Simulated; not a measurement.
Input

```yaml
crystal:
  lattice:
    - [0.0, 2.8420025147, 2.8420025147]
    - [2.8420025147, 0.0, 2.8420025147]
    - [2.8420025147, 2.8420025147, 0.0]
  atoms:
    - { symbol: Cr, position: [0.125, 0.125, 0.125], spin: 3.4, spin_axis: [0, 0, 1] }
    - { symbol: Cr, position: [0.875, 0.875, 0.875], spin: -3.4, spin_axis: [0, 0, 1] }
hamiltonian:
  xc: r2scan
  pseudopotentials:
    kind: paw_fr
    paw:
      Cr: "pseudopotentials/Cr.paw"
basis:
  ecutwfc: 500
  fft_grid_basis: typed
kpoints:
  mp_grid: { grid: [10, 10, 10], shift: [0, 0, 0] }
magnetization:
  noncollinear: true
  spin_orbit: true
scf:
  occupations: { method: fermi_dirac, width: 0.05 }
```

and its output:

```
Engine: dft, x86_64-unknown-linux-gnu
Pseudopotentials: kind: paw_fr
Pseudopotential: Cr, paw_fr, valence charge 14, recommended cutoff 500 eV (meta_gga) 
Functional definition: r2SCAN
  parameter k0 = 0.174
  parameter k1 = 0.065
  parameter a1 = 4.9479
  exchange = r2scan_x(k0 = k0, k1 = k1, a1 = a1)
  correlation = r2scan_c
Crystal: 2 atoms, lattice volume = 45.910 Å³
Basis set: ecut = 500 eV, 1211 PW (Γ), exchange–correlation on 120×120×120 points (64 copies of the dense FFT grid, shifted against one another)
Bands: 36, of which v1, the nominal top of the filled ones, is band 28 counted from 1 (27 counted from 0)
Symmetry: 8 space group operations + 8 with time reversal
Magnetic group: BNS 141.556 (UNI 1216), of the structure as read, at distance tolerance 3.6e-5 Å
k-points: 158 of 1000
Projection manifold: j_resolved (fully-relativistic pseudo-atomic orbitals)
Non-local potential: Cr, projectors of the file, l = 0: 3, l = 1: 4, l = 2: 6, l = 3: 2
PAW form: soft (Blöchl's): semilocal exchange-correlation on the pseudo side does not see the compensation charge
PAW frozen core: Cr, regenerated for the run's functional (the file was generated under x = pbe(κ = 0.804, μ = 0.2195149727645171), c = pbe(β = 0.06672455060314922))
PAW one-centre angular grid: Cr, 590 points (default); XC on 224 Gauss nodes
Initial density: superposition of atomic densities (chi_scale 0.1, normalization cell)
Starting moments: Σ|m| = 6.8 μB on 2 of 2 sites
Initial wavefunctions: pseudopotential atomic-orbital guess
Functional: x = r2scan, c = r2scan; τ floored in thin density (d = 2e-4 eV/Å³)
SCF iter   1: F=—  HF=-6759.034704 eV  |F-HF|=—  |Δ(HF+E_count)|=         —  Δρ=6.96e-2  dr2=1.67e0  dr2_τ=3.37e-2  dr2_m=5.09e-1  ethr=3.10e-3  |M|=1.69e-16 ∫|m|=6.58e0 μB  |m|>n=0.0e0 m-floor=0.0e0 τ_xc=0.0e0  β_m=1.00  ⟨swp⟩=7.2  Hψ=28792  notcnv=0  defer=5
spin=Noncollinear: Kerker preconditioning applied to the charge; magnetization (m_x, m_y, m_z) channels mix plain (no charge-response kernel on spin).
SCF iter   2: F=—  HF=-6759.774485 eV  |F-HF|=—  |Δ(HF+E_count)|=   7.40e-1  Δρ=3.52e-2  dr2=1.93e-1  dr2_τ=6.46e-3  dr2_m=1.30e-1  ethr=3.10e-3  |M|=9.18e-16 ∫|m|=7.18e0 μB  |m|>n=0.0e0 m-floor=0.0e0 τ_xc=2.8e-3  β_m=1.00  ⟨swp⟩=2.0  Hψ=12012  notcnv=0  defer=312  κ⁻¹=1.0e0(r=1)
SCF iter   3: F=—  HF=-6759.684010 eV  |F-HF|=—  |Δ(HF+E_count)|=   9.05e-2  Δρ=1.49e-2  dr2=2.95e-2  dr2_τ=1.64e-3  dr2_m=2.33e-2  ethr=6.89e-4  |M|=2.46e-15 ∫|m|=7.41e0 μB  |m|>n=0.0e0 m-floor=0.0e0 τ_xc=2.0e-3  β_m=1.00  ⟨swp⟩=2.0  Hψ=8650  notcnv=0  defer=312  κ⁻¹=2.3e-3(r=2)
SCF iter   4: F=—  HF=-6759.743293 eV  |F-HF|=—  |Δ(HF+E_count)|=   5.93e-2  Δρ=3.73e-3  dr2=6.57e-3  dr2_τ=1.47e-4  dr2_m=1.46e-3  ethr=1.05e-4  |M|=1.18e-15 ∫|m|=7.48e0 μB  |m|>n=0.0e0 m-floor=0.0e0 τ_xc=1.8e-3  β_m=1.00  ⟨swp⟩=2.6  Hψ=10979  notcnv=0  defer=312  κ⁻¹=3.3e-4(r=3)
SCF iter   5: F=—  HF=-6759.797458 eV  |F-HF|=—  |Δ(HF+E_count)|=   5.42e-2  Δρ=3.17e-3  dr2=6.56e-3  dr2_τ=4.37e-5  dr2_m=4.21e-4  ethr=2.35e-5  |M|=2.44e-15 ∫|m|=7.51e0 μB  |m|>n=0.0e0 m-floor=0.0e0 τ_xc=1.9e-3  β_m=0.30  ⟨swp⟩=2.0  Hψ=10246  notcnv=0  defer=312
Mixer restart at iter 5: flushing history
spin-set hold released at iteration 5 (site moments contracting): the magnetisation degrees of freedom join the quasi-Newton model from the next iteration; the mixer history was flushed
SCF iter   6: F=—  HF=-6759.830389 eV  |F-HF|=—  |Δ(HF+E_count)|=   3.29e-2  Δρ=2.57e-3  dr2=4.49e-3  dr2_τ=2.74e-5  dr2_m=4.32e-4  ethr=2.34e-5  |M|=1.21e-17 ∫|m|=7.52e0 μB  |m|>n=0.0e0 m-floor=0.0e0 τ_xc=1.9e-3  β_m=0.30  ⟨swp⟩=2.0  Hψ=6376  notcnv=0  defer=312  κ⁻¹=1.0e0(r=1)
SCF iter   7: F=—  HF=-6759.849499 eV  |F-HF|=—  |Δ(HF+E_count)|=   1.91e-2  Δρ=9.81e-4  dr2=2.40e-4  dr2_τ=1.39e-5  dr2_m=7.46e-5  ethr=1.60e-5  |M|=8.22e-16 ∫|m|=7.56e0 μB  |m|>n=0.0e0 m-floor=0.0e0 τ_xc=1.7e-3  β_m=0.30  ⟨swp⟩=2.2  Hψ=10899  notcnv=0  defer=312  κ⁻¹=2.3e-3(r=2)
SCF iter   8: F=—  HF=-6759.860113 eV  |F-HF|=—  |Δ(HF+E_count)|=   1.06e-2  Δρ=6.42e-4  dr2=1.25e-4  dr2_τ=5.01e-6  dr2_m=2.29e-5  ethr=8.59e-7  |M|=1.98e-15 ∫|m|=7.56e0 μB  |m|>n=0.0e0 m-floor=0.0e0 τ_xc=1.7e-3  β_m=0.30  ⟨swp⟩=2.0  Hψ=9856  notcnv=0  defer=312  κ⁻¹=9.2e-4(r=3)
SCF iter   9: F=—  HF=-6759.862009 eV  |F-HF|=—  |Δ(HF+E_count)|=   1.90e-3  Δρ=2.64e-4  dr2=3.48e-5  dr2_τ=5.86e-7  dr2_m=2.82e-6  ethr=4.46e-7  |M|=1.97e-15 ∫|m|=7.55e0 μB  |m|>n=0.0e0 m-floor=0.0e0 τ_xc=1.8e-3  β_m=0.30  ⟨swp⟩=2.0  Hψ=9808  notcnv=0  defer=312  κ⁻¹=3.6e-4(r=4)
SCF iter  10: F=—  HF=-6759.861978 eV  |F-HF|=—  |Δ(HF+E_count)|=   3.12e-5  Δρ=1.59e-4  dr2=9.42e-6  dr2_τ=2.43e-7  dr2_m=2.32e-6  ethr=1.24e-7  |M|=5.07e-16 ∫|m|=7.55e0 μB  |m|>n=0.0e0 m-floor=0.0e0 τ_xc=1.8e-3  β_m=0.30  ⟨swp⟩=2.0  Hψ=10140  notcnv=0  defer=312  κ⁻¹=1.5e-4(r=5)
SCF iter  11: F=—  HF=-6759.861949 eV  |F-HF|=—  |Δ(HF+E_count)|=   2.85e-5  Δρ=1.06e-4  dr2=3.61e-6  dr2_τ=8.59e-8  dr2_m=6.32e-7  ethr=3.36e-8  |M|=4.35e-16 ∫|m|=7.55e0 μB  |m|>n=0.0e0 m-floor=0.0e0 τ_xc=1.8e-3  β_m=0.30  ⟨swp⟩=2.5  Hψ=8504  notcnv=0  defer=312  κ⁻¹=5.6e-5(r=6)
SCF iter  12: F=—  HF=-6759.862045 eV  |F-HF|=—  |Δ(HF+E_count)|=   9.61e-5  Δρ=3.16e-5  dr2=3.14e-7  dr2_τ=1.05e-8  dr2_m=9.91e-8  ethr=1.29e-8  |M|=1.14e-15 ∫|m|=7.55e0 μB  |m|>n=0.0e0 m-floor=0.0e0 τ_xc=1.8e-3  β_m=0.30  ⟨swp⟩=2.0  Hψ=9856  notcnv=0  defer=312  κ⁻¹=9.6e-7(r=7)
SCF iter  13: F=—  HF=-6759.862046 eV  |F-HF|=—  |Δ(HF+E_count)|=   6.19e-7  Δρ=3.43e-5  dr2=2.31e-7  dr2_τ=6.47e-9  dr2_m=1.24e-7  ethr=3.57e-10  |M|=1.04e-15 ∫|m|=7.55e0 μB  |m|>n=0.0e0 m-floor=0.0e0 τ_xc=1.8e-3  β_m=0.30  ⟨swp⟩=3.0  Hψ=15154  notcnv=0  κ⁻¹=2.1e-7(r=8)
SCF iter  14: F=—  HF=-6759.862047 eV  |F-HF|=—  |Δ(HF+E_count)|=   4.66e-7  Δρ=1.68e-5  dr2=6.40e-8  dr2_τ=1.96e-9  dr2_m=2.98e-8  ethr=3.57e-10  |M|=1.29e-15 ∫|m|=7.55e0 μB  |m|>n=0.0e0 m-floor=0.0e0 τ_xc=1.8e-3  β_m=0.30  ⟨swp⟩=1.0  Hψ=13612  notcnv=0  κ⁻¹=2.1e-7(r=8)
SCF iter  15: F=-6759.862047 eV  HF=-6759.862047 eV  |F-HF|=4.64e-9  |Δ(HF+E_count)|=   3.32e-7  Δρ=4.76e-6  dr2=8.66e-9  dr2_τ=1.32e-10  dr2_m=1.74e-9  ethr=2.28e-10  |M|=2.15e-15 ∫|m|=7.55e0 μB  |m|>n=0.0e0 m-floor=0.0e0 τ_xc=1.8e-3  ⟨swp⟩=2.1  Hψ=10780  notcnv=0
SCF 1 converged in 15 iterations: F = -6759.862047 eV  dr2 = 8.66e-9
SCF converged after 15 iterations
Stability not checked: this state was not tested for a lower state beside it, because the mixer in use, unlike msr1, does not test its closes by its own steps (another_mixer; see scf.mixing.algorithm and scf.lower_state_search)
Magnetization: |M| = 0.0000 μB,  M = (+0.0000, -0.0000, +0.0000) μB
Absolute magnetization: 7.5513 μB (∫|m|, with the PAW one-centre terms)
  site 0: m = (-0.0000, -0.0000, +3.3982) μB, |m| = 3.3982 μB  (R = 1.02 Å)
  site 1: m = (-0.0000, +0.0000, -3.3982) μB, |m| = 3.3982 μB  (R = 1.02 Å)
Free energy (F): -6759.862047 eV
Harris-Foulkes:  -6759.862047 eV  (|F-HF|=4.64e-9)
Internal energy: -6759.855979 eV  (E = F + TS)
E sigma→0 (E₀):  -6759.859013 eV
Entropy (-TS):   -0.006068 eV (-3.034 meV/atom)
Fermi energy:    7.811501 eV
--- Per-component energies (eV) ---
  E_band       = -597.801484
  E_kinetic    = 687.777373
  E_local      = -3947.211766  (includes V_loc(G=0)·N_el)
  E_nonlocal   = 178.003738
  E_hartree    = 1685.954097
  E_xc         = -268.738515
  E_vxc        = -392.379092  (∫ρ·V_xc dr)
  E_paw        = -2420.341344  (= ΣΔE_a)
  E_vpaw       = -521.960303  (= ΣTr[D̂ρ^β])
  E_aug_tail   = 0.000470  (compensation charges beyond the density's cutoff)
  E_vtau       = 26.052577  (kinetic-family band-sum trace: ∫τ·v_τ [+ j·A + Jᵃ·Aᵃ] dr)
  E_ewald      = -2674.755637
  E_core_change = -0.544395  (= ΣΔE_core)
  E_smearing   = -0.006068  (= −TS)
  E_closure    = -0.000000  (closes the sum)
  Σ components = -6759.862047   (vs F -6759.862047, Δ=0.00e0)
```

Launched by

```sh
dft run input.yaml --threads 1 --pin off --max-ram 3584MiB --backend cpu --events-out ev --progress --plain --runs-dir out
```

On 1 thread of Intel(R) Xeon(R) Platinum 8259CL CPU @ 2.50GHz (Skylake/Cascade Lake) (shared host) this took about 230 s of wall time and 230 s of CPU time.
